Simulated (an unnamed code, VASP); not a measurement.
## One calculation of GaP, two programs

```
Ga P
1.0
     3.88126    0.00000    0.00000
    -1.94063    3.36127    0.00000
     0.00000    0.00000   34.18060
Ga P
2 2
Cartesian
  0.0000 2.2408 15.7666
  0.0000 0.0000 18.9719
  1.9406 1.1204 15.1948
  0.0000 2.2408 18.4279
```

Alike in both runs: functional PBE; dispersion D3(BJ); k mesh 12 × 12 × 1; occupations gaussian, width 0.02 eV; no spin polarisation.

The unnamed code relaxed the structure, and its values are those at the end. VASP's run is a single point on that final structure, the one shown.

```csv
,VASP,unnamed code
version,VASP 6.6.1,unnamed code
potentials or method,"VASP PAW PBE potentials, release 64 (Ga_d, P)","scalar-relativistic, plane waves, PAW"
plane-wave cutoff (eV),520,420
valence electrons in the cell,36,36
```

|  | VASP | unnamed code | unnamed code less VASP |
| --- | --- | --- | --- |
| gap on the k mesh at the Fermi level (eV) | 0.72 | 0.72 | -0.003 |
| least direct gap on the mesh (eV) | 0.72 | 0.72 | -0.003 |

The unnamed code warned: «stress_scf_threshold_loose».

PBE gaps usually lie below the measured ones, often by a third to a half.

How long it took:

- unnamed code: 47 s of wall time on 1 thread of an AMD EPYC 9R45 (Zen 5), started by `dft run input.yaml --threads 1 --pin off --max-ram 2560MiB --backend cpu --events-out ev --progress --plain --runs-dir out`.

Each run was timed once on a host shared with other jobs, which can slow it. The unnamed code's time covers its whole relaxation, of 6 steps. The unnamed code was a development build.
